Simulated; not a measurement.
## Forms of Ho₂O: one energy to predict

These are results of an electronic-structure code, DFT PBE, scalar-relativistic, plane waves, PAW, and for the lanthanide a 4f-in-core norm-conserving potential, not measurements. Settings: cutoff 690 eV, Γ-centred meshes spaced at most about 0.3 Å⁻¹, and about 0.25 Å⁻¹ or finer for metals (2π included), Gaussian smearing. No spin polarisation.

All energies are static (0 K, no zero-point motion). Rows are sorted by volume; energies count from the lowest form computed. Coordination counts O atoms around Ho (those within 1.25 times the shortest such distance or 1.15 times the sum of covalent radii, 1.27 where that leaves under three; a slash parts the counts of unlike sites).

| row | form | source | atoms | coordination | V (Å³/atom) | gap on mesh (eV) | ΔE (meV/atom) |
| --- | --- | --- | --- | --- | --- | --- | --- |
| 1 | P4/mmm | invented | 3 | Ho 2/4 | 19.0 | 0 | 95 |
| 2 | anti-rutile type, P4_2/mnm | invented | 6 | Ho 3 | 19.4 | 0 | 103 |
| 3 | anti-anatase type, I4_1/amd | invented | 6 | Ho 3 | 19.5 | 0 | 41 |
| 4 | P6_3/mmc | invented | 6 | Ho 2/3 | 22.5 | 0 | ? |
| 5 | P6_3mc | invented | 6 | Ho 1/3 | 23.2 | 0.11 | 35 |
| 6 | P4_2/nmc | invented | 6 | Ho 2 | 24.0 | 0 | 0 |

The cell of row 4:

```cif
data_structure
_symmetry_space_group_name_H-M 'P6_3/mmc'
_symmetry_Int_Tables_number 194
_cell_length_a 3.7446
_cell_length_b 3.7446
_cell_length_c 11.1235
_cell_angle_alpha 90.000
_cell_angle_beta 90.000
_cell_angle_gamma 120.000
_cell_volume 135.07
loop_
_atom_site_label
_atom_site_type_symbol
_atom_site_symmetry_multiplicity
_atom_site_Wyckoff_symbol
_atom_site_fract_x
_atom_site_fract_y
_atom_site_fract_z
_atom_site_occupancy
Ho1 Ho 2 d 0.66667 0.33333 0.25000 1
Ho2 Ho 2 a 0.00000 0.00000 0.00000 1
O1 O 2 b 0.00000 0.00000 0.25000 1
```

Q: Estimate the missing energy, and say where the row ranks.

A: 76 meV/atom, which puts it above row 3 and below row 1. Counting O atoms around Ho, row 4 has Ho 2/3 and the lowest form (row 6) has Ho 2.

An observed structure of this formula, if there is one, may be missing.

The k mesh leaves some 4 meV/atom of noise in the energy of each metallic cell. Kohn–Sham gaps at this level usually fall short of measured ones. Cells relaxed within their symmetry can be saddle points. Some structure types and database cells were kept out of the candidates from the start, so a known form may be missing.

The lanthanide is trivalent by construction, without f bands, f moments or other valences.
